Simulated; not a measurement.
# two structures of LiGa3: a comparison of enthalpies under pressure

Program: an electronic-structure code, Python API.

`transition_liga3.py`:
```python
import warnings

import dft as az
import numpy as np
import pandas as pd

SCF_TOL = 1e-08
FUNCTIONAL = 'lda'
KSPACING = 0.3
SMEARING = 'gaussian'
SIGMA = 0.1


def cu3au(first, second, a):
    return (
        az.Lattice.cubic(a)
        .space_group(221)
        .atom(first, (0, 0, 0))
        .atom(second, (0, 0.5, 0.5))
    )


def reo3(a_site, b_site, a):
    return (
        az.Lattice.cubic(a)
        .space_group(221)
        .atom(a_site, (0, 0, 0))
        .atom(b_site, (0.5, 0, 0))
    )


def solve(name, crystal, pressure=0.0):
    calc = (
        crystal.calculation()
        .basis(35 * az.Ry)
        .scf(tolerance=SCF_TOL, algorithm='direct_min')
        .functional(FUNCTIONAL)
        .kpoints(spacing=KSPACING)
        .occupations(SMEARING, width=SIGMA)
    )
    calc = calc.relax(force_tolerance=0.02, cell=True, pressure=pressure)
    return calc.run()


def volume_per_atom(outcome):
    return abs(np.linalg.det(outcome.lattice.cell_ang)) / len(outcome.lattice.sites)

warnings.simplefilter('ignore', az.DeckWarning)

phases = {}
phases['Cu3Au'] = cu3au('Li', 'Ga', 4.07)
phases['ReO3'] = reo3('Li', 'Ga', 4.44)

pressures = [0, 5, 10, 20]
enthalpy, volume = {name: [] for name in phases}, {name: [] for name in phases}
for p in pressures:
    for name, crystal in phases.items():
        o = solve(name, crystal, pressure=p)
        volume[name].append(volume_per_atom(o))
        enthalpy[name].append(o.report['energy_sigma0_ev'] / len(o.lattice.sites) + p * volume[name][-1] / 160.21766)
gap = np.array(enthalpy['ReO3']) - np.array(enthalpy['Cu3Au'])
rows = [(p, va, vb, 1000 * d) for p, va, vb, d in zip(pressures, volume['Cu3Au'], volume['ReO3'], gap)]
print(pd.DataFrame(rows, columns=['P (GPa)', 'V Cu3Au (A^3/atom)', 'V ReO3 (A^3/atom)', 'H(ReO3) - H(Cu3Au) (meV/atom)']).round(4).to_string(index=False))
crossings = [p0 - g0 * (p1 - p0) / (g1 - g0) for p0, p1, g0, g1 in zip(pressures, pressures[1:], gap, gap[1:]) if g0 * g1 < 0]
print('crossing near', [round(float(p), 1) for p in crossings], 'GPa') if crossings else print('no crossing in this range')
```

Running `python transition_liga3.py` prints:
```text
 P (GPa)  V Cu3Au (A^3/atom)  V ReO3 (A^3/atom)  H(ReO3) - H(Cu3Au) (meV/atom)
       0             15.4260            22.3368                       711.8137
       5             14.3566            19.3026                       889.8999
      10             13.4970            17.6480                      1032.6062
      20             12.4788            15.5450                      1249.0718
no crossing in this range
```

The settings weren't tested for convergence. At a fixed pressure a relaxation lowers the enthalpy F + PV, while F alone can rise. The program warned that this SCF threshold is loose for forces or stresses. Only these two structures are compared, at zero temperature and with their symmetry kept; either may be hypothetical, and another phase may be lower than both. Differences under about 40 meV an atom lie within the error of mesh and functional. The cells are prototypes set up for this calculation and needn't exist. The script silences the warnings on its input, which a real study should read. Timing: 3.8 min on 1 thread of Arm Neoverse V1, on a shared host, peak memory 0.5 GiB.
